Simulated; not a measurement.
Computed with DFT PBE, scalar-relativistic, plane waves, PAW. The final run on the 4-atom cell used 420 eV, a Γ-centred 6×6×1 mesh, 0.02 eV smearing and no spin polarisation.

Energies over the elements count from the elements' standard structures at the same level, with no fitted energy shifts.

Question: Propose a candidate for a two-dimensional wide-gap insulator with formula MgSe, with a gap near 3.1 eV, a formation energy near −1.17 eV/atom and about 4.1 Å² per atom, in a cell of 4 atoms.

Answer: MgSe, layer group p-3m1 (No. 72). This is a two-dimensional sheet: the third axis spans vacuum and isn't periodic. Mg at height 0.56 Å has 4 Se at 2.58–2.70 Å; Se at height 0.00 Å has 4 Mg at 2.58–2.70 Å.

```cif
data_structure
_symmetry_space_group_name_H-M 'P 1'
_symmetry_Int_Tables_number 1
_cell_length_a 4.3651
_cell_length_b 4.3651
_cell_length_c 31.4125
_cell_angle_alpha 90.000
_cell_angle_beta 90.000
_cell_angle_gamma 120.000
_cell_volume 518.34
loop_
_atom_site_label
_atom_site_type_symbol
_atom_site_fract_x
_atom_site_fract_y
_atom_site_fract_z
_atom_site_occupancy
Mg1 Mg 0.33333 0.66667 0.25241 1
Mg2 Mg 0.66667 0.33333 0.32061 1
Se1 Se 0.66667 0.33333 0.23469 1
Se2 Se 0.33333 0.66667 0.33833 1
```

* Area per atom: 4.13 Å²
* Thickness between the outermost nuclei: 3.26 Å
* Energy over the elements: −1.174 eV/atom
* Gap on the 6×6×1 mesh of the 4-atom cell: 3.13 eV

The cell was found from a structure generator's guess, not taken from experiment. Other answers may fit too; this one was computed.

Kohn–Sham gaps at this level usually fall short of measured ones. The reference form of Se is held partly by dispersion forces, which this level lacks. Symmetry constrained the relaxation, so the result can be a saddle point.

Wall times with 4 atoms in the input, where recorded: PBE single point, 8.7 s; PBE cell relaxation (2 runs), 35 to 53 s each. They ran on one thread of Arm Neoverse V1. Launch command: `dft run input.yaml --threads 1 --pin off --max-ram 2048MiB --backend cpu --events-out ev --progress --plain --runs-dir out`. This isn't a like-for-like benchmark. The hosts were shared with other jobs. The program was a development build.
